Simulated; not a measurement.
The cell is an ordered 8-atom cell of Sc3BN4 on the wurtzite lattice (Cm) (no longer in that coordination); cell and atoms were relaxed with r2SCAN. Space group Cm (No. 8), monoclinic; a = 11.075 Å, b = 3.664 Å, c = 6.372 Å, β = 122.5° in the conventional setting, 13.63 Å³ an atom. B is surrounded by 2 N at 1.35–1.37 Å; Sc is surrounded by 5 N at 1.97–2.59 Å; N is surrounded by 1 B at 1.37 Å and 3 Sc at 2.25–2.32 Å; N is surrounded by 1 B at 1.35 Å and 3 Sc at 2.20–2.59 Å; Sc is surrounded by 4 N at 2.00–2.20 Å; Sc is surrounded by 4 N at 1.95–2.32 Å; N is surrounded by 4 Sc at 2.04–2.10 Å; N is surrounded by 3 Sc at 1.95–2.00 Å.

4 runs of a PAW code on this cell differ in the functional (and in the settings that go with it). Levels are in eV from each run's valence top; v1 is the last filled band, c1 the first empty one.

Run A, mean stress 0.0 GPa (compression positive):
```tsv
point	v4	v3	v2	v1	c1	c2
Γ	-1.50	-1.10	-0.92	-0.22	2.76	2.87
C	-1.61	-1.43	-1.30	-0.48	2.39	3.09
Y₂	-1.62	-1.61	-0.94	-0.34	3.05	3.32
M₂	-1.65	-1.27	-0.71	-0.26	2.58	3.57
D	-1.71	-1.35	-0.79	-0.56	2.73	3.19
A	-1.78	-1.56	-1.16	0.00	2.47	3.49
```

Run B, mean stress -0.8 GPa (compression positive):
```tsv
point	v4	v3	v2	v1	c1	c2
Γ	-1.75	-1.27	-1.07	-0.24	4.16	4.22
C	-1.81	-1.64	-1.44	-0.62	3.81	4.63
Y₂	-1.83	-1.81	-1.15	-0.36	4.52	4.93
M₂	-1.90	-1.45	-0.86	-0.29	4.07	5.04
D	-1.94	-1.57	-0.91	-0.70	4.21	4.66
A	-2.05	-1.82	-1.34	0.00	3.92	5.18
```

Run C, mean stress -0.8 GPa (compression positive):
```tsv
point	v4	v3	v2	v1	c1	c2
Γ	-1.72	-1.25	-1.07	-0.24	3.44	3.49
C	-1.79	-1.62	-1.43	-0.62	3.08	3.89
Y₂	-1.81	-1.80	-1.13	-0.35	3.78	4.18
M₂	-1.88	-1.44	-0.86	-0.29	3.33	4.31
D	-1.91	-1.55	-0.90	-0.69	3.47	3.93
A	-2.03	-1.80	-1.32	0.00	3.18	4.43
```

Run D, mean stress +1.9 GPa (compression positive):
```tsv
point	v4	v3	v2	v1	c1	c2
Γ	-1.42	-1.05	-0.86	-0.23	2.44	2.54
C	-1.54	-1.36	-1.25	-0.43	2.10	2.78
Y₂	-1.56	-1.53	-0.89	-0.34	2.74	2.97
M₂	-1.57	-1.23	-0.65	-0.25	2.25	3.20
D	-1.63	-1.27	-0.74	-0.52	2.41	2.86
A	-1.71	-1.48	-1.10	0.00	2.16	3.14
```

Question: Match the runs to PBE, r2SCAN, HSE06, PBE0.

Answer: A is r2SCAN, B is PBE0, C is HSE06, D is PBE. In order of the gap: PBE 1.96, r2SCAN 2.26, HSE06 2.97, PBE0 3.69 eV. The stress vanishes for r2SCAN, which relaxed the cell.

These are computed values for a spin-unpolarised cell that may be hypothetical; none is a measurement.

The program warns that its thresholds are loose for a hybrid's stress.

The meshes of the hybrids are coarse, so their gaps aren't converged to the digits shown.

Wall-clock times with 8 atoms in the input: PBE band structure, 13 s; r2SCAN single point, 24 s; r2SCAN relaxation, 57 s; PBE0 single point, 2.1 min; HSE06 single point, 2.2 min; PBE relaxation, 2.6 min. They ran on 4 threads of Arm Neoverse V2. Launch command: `dft run input.yaml --threads 4 --pin off --max-ram 6451MiB --backend cpu --events-out ev --progress --plain --runs-dir out`. The times give a sense of scale, and aren't a controlled comparison. The hosts were shared with other jobs. The program was a development build.
